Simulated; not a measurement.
The elements of this relaxed trial crystal are hidden behind letters.

```
lattice vectors (Å)
   3.1260    0.0000    0.0000
   0.0000    3.1260    0.0000
   0.0000    0.0000    8.7598
fractional positions
X 0.0000 0.0000 0.0000
Z 0.5000 0.5000 0.2646
Z 0.0000 0.0000 0.5000
Z 0.5000 0.5000 0.7354
Q 0.0000 0.0000 0.7341
Q 0.5000 0.5000 0.0000
Q 0.0000 0.0000 0.2659
Q 0.5000 0.5000 0.5000
```

Method: DFT PBE, scalar-relativistic, plane waves, PAW. The final run on the 8-atom cell used 420 eV, a Γ-centred 12×12×4 mesh, 0.10 eV smearing and no spin polarisation.

- Space group: P4/mmm (No. 123)
- Conventional cell: a = 3.126 Å, c = 8.760 Å
- Volume per atom: 10.70 Å³
- Density: 7.37 g/cm³
- Energy over the elements: +0.17 eV/atom
- Gap on the 12×12×4 mesh of the 8-atom cell: 0 eV (a metal)

Energies are uncorrected and count from the elements' standard states at the same level.

Task: X is a p-block element of period 5, Z is a p-block element of period 4 and Q is a p-block element of period 2. Which elements are they?

Result: X = In, Z = Ga, Q = N, so the formula is InGa3N4. Density times volume gives a mean mass of 7.37 × 10.70/1.6605 = 47.5 u per atom, and this set has 47.5 u. Around In lie 6 N at 2.21–2.33 Å; Ga on a site of symmetry 4mm has 1 N at 2.06 Å and 5 N at 2.21–2.32 Å; around N on a site of symmetry 4mm lie 1 Ga at 2.05 Å, 4 Ga at 2.21 Å and 1 In at 2.33 Å; 3 more sites not described. Other sets within the hints have nearly the same mass, so mass alone doesn't settle it; this one was computed.

The zero gap may come from the functional, which often closes small gaps. Symmetry constrained the relaxation, so the result can be a saddle point. Another cell of InGa3N4 relaxed alike, in I-42m, lies 0.44 eV/atom lower, so this cell isn't the stable form at this level.

Wall-clock times with 8 atoms in the input, where recorded: PBE single point (3 runs), 14 to 66 s each; PBE cell relaxation (3 runs), 1.9 to 3.5 min each. They ran on one thread of Intel Xeon at 2.5 GHz (Skylake/Cascade Lake). Launch command: `dft run input.yaml --threads 1 --pin off --max-ram 2560MiB --backend cpu --events-out ev --progress --plain --runs-dir out`. Each time covers all that its run computed. The hosts were shared, so the times are rough. The program was a development build.
